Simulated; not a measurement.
**YbIr2: a single-point run**

Wanted: a converged single-point run for YbIr2, and a check of what comes out. The structure is shown as the input types it.

Method: DFT PBE, scalar-relativistic, plane waves, PAW; settings changed (as first typed).

1 further run of the same task is left out (set aside as unsound or not needed).

### Step 1. The starting structure

Symmetry: Fd-3m, No. 227, cubic system. Conventional cell: a = 7.551 Å, b = 7.551 Å, c = 7.551 Å, α = 90.00°, β = 90.00°, γ = 90.00°. Yb (site symmetry -43m) is surrounded by 12 Ir at 3.13 Å and 4 Yb at 3.27 Å. Ir (site symmetry -3m) is surrounded by 6 Ir at 2.67 Å.

Coordinates:

```cif
data_structure
_symmetry_space_group_name_H-M 'Fd-3m:1'
_symmetry_Int_Tables_number 227
_cell_length_a 7.5506
_cell_length_b 7.5506
_cell_length_c 7.5506
_cell_angle_alpha 90.000
_cell_angle_beta 90.000
_cell_angle_gamma 90.000
_cell_volume 430.47
loop_
_atom_site_label
_atom_site_type_symbol
_atom_site_symmetry_multiplicity
_atom_site_Wyckoff_symbol
_atom_site_fract_x
_atom_site_fract_y
_atom_site_fract_z
_atom_site_occupancy
Yb1 Yb 8 b 0.75000 0.75000 0.75000 1
Ir1 Ir 16 c 0.62500 0.12500 0.62500 1
```

### Step 2. The calculation

Input file input.yaml:

```yaml
crystal:
  lattice:
    - [0.0, -3.7752900463, 3.7752900463]
    - [0.0, 3.7752900463, 3.7752900463]
    - [-7.5505800926, 0.0, 0.0]
  atoms:
    - { symbol: Yb, position: [0.0, 0.5, 0.25] }
    - { symbol: Yb, position: [0.5, 0.0, 0.75] }
    - { symbol: Yb, position: [0.0, 0.0, 0.5] }
    - { symbol: Yb, position: [0.5, 0.5, 0.0] }
    - { symbol: Ir, position: [0.0, 0.25, 0.875] }
    - { symbol: Ir, position: [0.5, 0.75, 0.375] }
    - { symbol: Ir, position: [0.0, 0.75, 0.875] }
    - { symbol: Ir, position: [0.5, 0.25, 0.375] }
    - { symbol: Ir, position: [0.25, 0.5, 0.625] }
    - { symbol: Ir, position: [0.75, 0.0, 0.125] }
    - { symbol: Ir, position: [0.75, 0.5, 0.625] }
    - { symbol: Ir, position: [0.25, 0.0, 0.125] }
basis:
  ecutwfc: 420
kpoints:
  mp_grid: { grid: [4, 4, 4] }
hamiltonian:
  xc: pbe
scf:
  occupations: { method: gaussian, width: 0.05 }
  convergence: { dr2_threshold: 1.0e-20 }
  max_iter: 60
output:
  forces: true
  eigenvalues: true
  stress: true
```

Launch:

```sh
> dft run input.yaml --threads 8 --pin off --max-ram 14336MiB --backend cpu --events-out ev --progress --plain --runs-dir out
```

What it wrote, cut to the lines that bear on the results:

```text
Warning: RAYON_NUM_THREADS=8 ignored (pool sized by the plan → 8); use --threads N
[...]
Pseudopotentials: kind: paw
Pseudopotential: Yb, paw, valence charge 24, recommended cutoff 420 eV (normal), Yb.paw
Pseudopotential: Ir, paw, valence charge 17, recommended cutoff 420 eV (normal), Ir.paw
Functional definition: PBE
[...]
Crystal: 12 atoms, lattice volume = 215.234 Å³
Basis set: ecut = 420 eV, 4185 PW (Γ), exchange–correlation on 72×72×108 points (8 copies of the dense FFT grid, shifted against one another)
Bands: 140, of which v1, the nominal top of the filled ones, is band 116 counted from 1 (115 counted from 0)
Symmetry: 32 space group operations
Space group: Fd-3m (ITA 227), of the structure as read, at distance tolerance 6.0e-5 Å
k-points: 18 of 64
[...]
SCF iter   1: F=—  HF=-150669.940041 eV  |F-HF|=—  |Δ(HF+E_count)|=         —  Δρ=2.58e-2  dr2=1.84e0  ethr=1.77e-3  ⟨swp⟩=5.3  Hψ=10228  notcnv=0  defer=65
[...]
SCF iter  22: F=-150669.857608 eV  HF=-150669.857608 eV  |F-HF|=5.82e-11  |Δ(HF+E_count)|=  8.73e-11  Δρ=1.34e-12  dr2=4.23e-21  ethr=1.00e-12  ⟨swp⟩=8.3  Hψ=6582  notcnv=0
[...]
SCF converged after 22 iterations
Free energy (F): -150669.857608 eV
[...]
E sigma→0 (E₀):  -150669.840730 eV
Entropy (-TS):   -0.033757 eV (-2.813 meV/atom)
Fermi energy:    20.175489 eV
[...]
--- Forces (eV/Å), atoms counted from 1 ---
  atom   1  Yb    -0.00000000     0.00000000     0.00000000
  atom   2  Yb    -0.00000000     0.00000000     0.00000000
  atom   3  Yb     0.00000000    -0.00000000    -0.00000000
  atom   4  Yb    -0.00000000    -0.00000000     0.00000000
  atom   5  Ir    -0.00000000     0.00000000    -0.00000000
  atom   6  Ir    -0.00000000     0.00000000    -0.00000000
  atom   7  Ir    -0.00000000    -0.00000000     0.00000000
  atom   8  Ir     0.00000000    -0.00000000     0.00000000
[...]
--- Stress (GPa, compression-positive) ---
       -0.138428      -0.000000       0.000000
       -0.000000       0.077838      -0.000000
        0.000000       0.000000       0.077838
  P = ⅓ Tr σ = 0.0057 GPa (0.057 kbar)
--- Band table (eV; the first three rows and the last of 18) ---
[...]
```

Wall time 11 s (8 threads of Arm Neoverse V1, shared host); peak memory 1.5 GiB.

### Step 3. Can this be trusted?

This run ends as converged. Convergence says nothing about whether the input makes sense.

Look at the input: scf.convergence.dr2_threshold is 1.0e-20. What could go wrong: threshold needlessly tight. Once met, so tight a threshold does no harm; it costs cycles.

The test: delete scf.convergence.dr2_threshold (the default then holds).

### Step 4. A check with that setting changed

Other changes include scf.max_iter.

input.yaml: that of step 2 with these lines changed.

```diff
@@ -26,7 +26,5 @@
   occupations: { method: gaussian, width: 0.05 }
-  convergence: { dr2_threshold: 1.0e-20 }
-  max_iter: 60
 output:
   forces: true
+  stress: true
   eigenvalues: true
-  stress: true
```

Launch:

```sh
> dft run input.yaml --threads 8 --pin off --max-ram 14336MiB --backend cpu --events-out ev --progress --plain --runs-dir out
```

The main lines of its log:

```text
[...]
Basis set: ecut = 420 eV, 4185 PW (Γ), exchange–correlation on 72×72×108 points (8 copies of the dense FFT grid, shifted against one another)
[...]
k-points: 18 of 64
[...]
SCF iter   1: F=—  HF=-150669.940041 eV  |F-HF|=—  |Δ(HF+E_count)|=         —  Δρ=2.58e-2  dr2=1.84e0  ethr=1.77e-3  ⟨swp⟩=5.3  Hψ=10228  notcnv=0  defer=65
preconditioner: auto → Resta (q_TF=auto, 2.763 Å⁻¹)  ε∞=15.3  [insulator: Δε(μ)=0.050 eV  Ē_g=8.476 eV  σ=0.050 eV  W_gap=0.51  n_scr=90 (ndim 8)  ℏωp=32.0 eV  f_vac=0.000  D(μ)=13.30/eV (n_scr^D=128)  ε∞_Penn≈15.3]
SCF iter   2: F=—  HF=-150669.873349 eV  |F-HF|=—  |Δ(HF+E_count)|=   6.67e-2  Δρ=9.27e-3  dr2=2.61e-1  ethr=7.91e-4  ⟨swp⟩=2.0  Hψ=4056  notcnv=0  defer=100
[...]
SCF iter   8: F=—  HF=-150669.857608 eV  |F-HF|=—  |Δ(HF+E_count)|=   7.90e-6  Δρ=2.20e-5  dr2=1.11e-6  ethr=3.16e-9  ⟨swp⟩=2.1  Hψ=4178  notcnv=0  defer=169
SCF iter   9: F=-150669.857608 eV  HF=-150669.857608 eV  |F-HF|=4.48e-9  |Δ(HF+E_count)|=   1.64e-7  Δρ=2.94e-6  dr2=1.57e-8  ethr=4.31e-11  ⟨swp⟩=11.2  Hψ=16591  notcnv=0
[...]
SCF converged after 9 iterations
Free energy (F): -150669.857608 eV
[...]
E sigma→0 (E₀):  -150669.840730 eV
[...]
Fermi energy:    20.175502 eV
[...]
  P = ⅓ Tr σ = 0.0056 GPa (0.056 kbar)
[...]
```

Wall time 6.2 s (8 threads of Arm Neoverse V1, shared host); peak memory 1.5 GiB.

| run | ending | energy change | pressure (GPa) | gap (eV) | force (eV/Å) | cycles | time |
| --- | --- | --- | --- | --- | --- | --- | --- |
| first try | converged | 0.0 meV/atom | 0.0 | 0.00 | 0.00 | 22 | 11 s |
| second try | converged | 0 | 0.0 | 0.00 | 0.00 | 9 | 6.2 s |

### Step 5. Summary of results

| quantity | value |
| --- | --- |
| first try | converged, 22 SCF cycles |
| setting under test | dr2_threshold 1.0e-20 |
| second try | converged, 9 SCF cycles |
| energy (zero set by the potentials) | -150669.8576 eV |
| pressure | 0.01 GPa |
| gap on the mesh | none (metal on this mesh) |
| largest force | 0.000 eV/Å |

**Reading.** Both runs end at the same energy: the doubtful setting did not spoil the result here, but it cost 22 cycles against 9. The reference leaves spin out although Ir and Yb can carry a moment, so its state need not be the lowest.
